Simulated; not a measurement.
The calculation used an electronic-structure code, DFT PBE, scalar-relativistic, plane waves, PAW. All cells share a 420 eV cutoff and Γ-centred k meshes spaced at most about 0.3 Å⁻¹ (about 0.25 or finer for metals, 2π included). No spin polarisation.

Each guess is relaxed in cell and atoms at zero pressure, on a coarse mesh first where it starts far from rest and then on a converged one. The steps can't lower the symmetry of the start, but it can rise. Energies are static (0 K, no zero-point motion).

Two unrelaxed guesses for LaBe:

A.

Space group P4/nmm:1 (No. 129). a = 3.839 Å, b = 3.839 Å, c = 4.883 Å, α = 90.00°, β = 90.00°, γ = 90.00°
| atom | site | symmetry | x | y | z |
| --- | --- | --- | --- | --- | --- |
| La | 2a | -4m2 | 0.0000 | 0.0000 | 0.0000 |
| Be | 2c | 4mm | 0.0000 | 0.5000 | 0.2385 |

B.

Space group P6_3/mmc (No. 194). a = 3.770 Å, b = 3.770 Å, c = 5.055 Å, α = 90.00°, β = 90.00°, γ = 120.00°
| atom | site | symmetry | x | y | z |
| --- | --- | --- | --- | --- | --- |
| La | 2c | -6m2 | 0.3333 | 0.6667 | 0.2500 |
| Be | 2a | -3m. | 0.0000 | 0.0000 | 0.0000 |

Problem. Which guess leads to the lower structure, and by how much?

Solution. B ends lower, by 130 meV/atom. A: P4/nmm at 18.0 Å³/atom → Pm-3m (caesium chloride type) at 23.3 Å³/atom; B: P6_3/mmc at 15.6 Å³/atom → P6_3/mmc at 22.9 Å³/atom. Counting all near atoms (those within 1.25 times the shortest distance at each site; a plus sign parts nearer from farther groups), the end of A has La 8+6, Be 8+6 and the end of B has La 6+6, Be 2. End of A. Conventional cell: a = 3.599 Å. La is surrounded by 8 Be at 3.12 Å and 6 La at 3.60 Å; Be has 8 La at 3.12 Å and 6 Be at 3.60 Å. End of B. Conventional cell: a = 5.060 Å, c = 4.136 Å. La is surrounded by 6 Be at 3.10 Å, 6 La at 3.58 Å and 2 La at 4.14 Å; Be is surrounded by 2 Be at 2.07 Å and 6 La at 3.10 Å.

Cells without such a test can be saddle points. Shaken at random and relaxed again, the end of A came back. Even the lowest of the cells shown lies +0.11 eV/atom against the elements. Some candidate types were left out of the draw beforehand, so a known form may be missing.
